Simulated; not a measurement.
**Settings compared: SrZn₂Sb₂**

Launch command:

```bash
dft run input.yaml --threads 1 --pin off --max-ram 2560MiB --backend cpu --events-out ev --progress --plain --runs-dir out
```

Input:

```yaml
crystal:
  lattice:
    - [2.19633269, 3.81301587, 0.1496562]
    - [-2.23576539, 3.83578244, 0.14854188]
    - [0.00191055, 0.29520501, 7.79351909]
  atoms:
    - { symbol: Zn, position: [0.349634, 0.342406, 0.648978] }
    - { symbol: Zn, position: [0.698213, 0.683218, 0.370443] }
    - { symbol: Sr, position: [0.992772, 0.954639, 0.991303] }
    - { symbol: Sb, position: [0.346371, 0.324157, 0.267153] }
    - { symbol: Sb, position: [0.688201, 0.654485, 0.726757] }
kpoints:
  mp_grid: { grid: [5, 5, 3], shift: [0.5, 0.5, 0.5] }
magnetization:
  spin_polarized: true
scf:
  occupations: { method: fermi_dirac, width: 0.0943 }
hamiltonian:
  pseudopotentials: { kind: paw }
  xc: pbe
basis:
  ecutwfc: 420
total_charge: 1.0
output:
  forces: true
  stress: true
  eigenvalues: true
```

Origin of the cell: a known structure type with other elements, at an estimated volume, so it need not be a known compound.

Output of this run (shortened):

```
Pseudopotentials: kind: paw
Pseudopotential: Zn, paw, valence charge 12, recommended cutoff 420 eV (normal), Zn.paw
Pseudopotential: Sr, paw, valence charge 10, recommended cutoff 420 eV (normal), Sr.paw
Pseudopotential: Sb, paw, valence charge 15, recommended cutoff 420 eV (normal), Sb.paw
Functional definition: PBE
  exchange = pbe_x(kappa = kappa, mu = beta*pi^2/3)
  correlation = pbe_c(beta = beta)
Crystal: 5 atoms, lattice volume = 131.902 Å³
Basis set: ecut = 420 eV, 2593 PW (Γ), exchange–correlation on 60×60×108 points (8 copies of the dense FFT grid, shifted against one another)
Bands: 38, of which v1, the nominal top of the filled ones, is band 32 counted from 1 (31 counted from 0)
Symmetry: 1 space group operations
Space group: P1 (ITA 1), of the structure as read, at distance tolerance 5.1e-5 Å
[… 7 lines left out …]
Initial density: superposition of atomic densities (chi_scale 0.1, normalization cell, long waves kept (reshape's long-wave potential 0.10 eV rms))
Functional: x = pbe(κ = 0.804, μ = 0.219515), c = pbe(β = 0.066725)
SCF iter   1: F=—  HF=-23163.341876 eV  Δρ=2.80e-2  dr2=5.22e0  dr2_m=0.00e0  M=0.000 μB ∫|m|=0.000 μB
SCF iter   2: F=—  HF=-23162.650774 eV  Δρ=1.68e-2  dr2=3.18e0  dr2_m=0.00e0  M=0.000 μB ∫|m|=0.000 μB  defer=18
SCF iter   3: F=—  HF=-23159.913174 eV  Δρ=1.31e-2  dr2=9.09e-1  dr2_m=1.39e-1  M=2.393 μB ∫|m|=2.393 μB  defer=19
SCF iter   4: F=—  HF=-23161.787262 eV  Δρ=1.18e-2  dr2=6.60e-1  dr2_m=7.99e-2  M=0.533 μB ∫|m|=0.550 μB  defer=52
SCF iter   5: F=—  HF=-23161.831298 eV  Δρ=6.49e-3  dr2=3.79e-1  dr2_m=2.76e-2  M=0.326 μB ∫|m|=0.343 μB  defer=40
[… 6 lines left out …]
SCF iter  12: F=—  HF=-23161.843215 eV  Δρ=2.67e-5  dr2=1.07e-5  dr2_m=0.00e0  M=0.000 μB ∫|m|=0.000 μB  defer=20
SCF iter  13: F=—  HF=-23161.843221 eV  Δρ=2.76e-5  dr2=2.92e-6  dr2_m=0.00e0  M=0.000 μB ∫|m|=0.000 μB  defer=20
SCF iter  14: F=—  HF=-23161.843221 eV  Δρ=1.88e-5  dr2=1.57e-6  dr2_m=0.00e0  M=0.000 μB ∫|m|=0.000 μB  defer=20
SCF iter  15: F=—  HF=-23161.843221 eV  Δρ=6.74e-6  dr2=3.12e-7  dr2_m=0.00e0  M=0.000 μB ∫|m|=0.000 μB  defer=20
SCF iter  16: F=-23161.843221 eV  HF=-23161.843221 eV  Δρ=1.61e-6  dr2=3.17e-8  dr2_m=0.00e0  M=0.000 μB ∫|m|=0.000 μB
SCF 1 converged in 16 iterations: F = -23161.843221 eV  dr2 = 3.17e-8
SCF converged after 16 iterations
Magnetization: 0.0000 μB (31.5000 up, 31.5000 down)
Absolute magnetization: 0.0000 μB (∫|ρ↑−ρ↓|)
Spin contamination: 0.0000 ħ² per cell (⟨S²⟩ above its minimum at these occupations)
Per-site moments (μB) at R_I (Å): [(0.0, 1.061779), (0.0, 1.061966), (0.0, 1.317919), (0.0, 1.061966), (0.0, 1.061779)]
Free energy (F): -23161.843221 eV
Harris-Foulkes:  -23161.843221 eV  (|F-HF|=1.10e-8)
Internal energy: -23161.783413 eV  (E = F + TS)
E sigma→0 (E₀):  -23161.813317 eV
Entropy (-TS):   -0.059807 eV (-11.961 meV/atom)
Fermi energy:    8.125512 eV
--- Per-component energies (eV) ---
  E_band       = -400.101032
  E_kinetic    = 913.192151
  E_local      = -7983.609657  (includes V_loc(G=0)·N_el)
  E_nonlocal   = 2149.274187
  E_hartree    = 3395.668329
  E_xc         = -716.986560
  E_vxc        = -448.666518  (∫ρ·V_xc dr)
  E_paw        = -15499.429084  (= ΣΔE_a)
  E_vpaw       = -1821.635642  (= ΣTr[D̂ρ^β])
  E_aug_tail   = -0.000725  (compensation charges beyond the density's cutoff)
  E_ewald      = -5419.892055
  E_smearing   = -0.059807  (= −TS)
  E_deformation_potential = 14.427832  (in the stress; not in F)
[… 2 lines left out …]
  atom   1  Zn     0.383007     0.030932    -0.504575
  atom   2  Zn     0.012330    -0.698899     0.253090
  atom   3  Sr    -0.092207     0.490176     0.097351
  atom   4  Sb     0.045548     0.346991     0.527418
  atom   5  Sb    -0.348679    -0.169195    -0.373184
  max |Σ_I F_I| component: 1.02e-4 eV/Å
--- Stress (GPa, compression-positive) ---
        8.468661       0.655759      -0.241716
        0.655759       5.354445      -1.208771
       -0.241715      -1.208771       4.452970
  P = ⅓ Tr σ = 6.0920 GPa (60.920 kbar)
```

The same input was run again with these changes:

1. `accuracy` default → medium
2. `hamiltonian.pseudopotentials` { kind: paw } → { kind: nc }
3. `scf.occupations.method` fermi_dirac → gaussian; `scf.occupations.width` 0.0943 → 0.1
4. `basis.xc_grid` default → 2; `basis.ecutrho_ratio` default → 4

```
 run        end  SCF iterations  P (GPa)  max force component (eV/Å)  moment (μB)  ΔE(σ→0) (meV/atom)
base  converged              16        –                       0.699         0.00                   0
   1  converged              16        –                       0.699         0.00                0.00
   2  converged              14        –                       1.042         0.00                   –
   3  converged              16        –                       0.719         0.00               -0.69
   4  converged              16        –                       0.699         0.00                0.00
```

Energies are compared only where functional, datasets, charge and starting cell are the same.

Caveats of the base run: charged cell with a uniform background, whose pressure depends on convention; no moments, though an odd count or open d shells may carry them; no spin-orbit coupling, though heavy elements are present; spin is on but no moment was typed; the k mesh is coarse if the cell is a metal.

Run 2: the cutoff lies below the datasets' advice.

The base run took 33 s of wall time on 1 CPU thread(s) of a shared host, from the program's own first density.
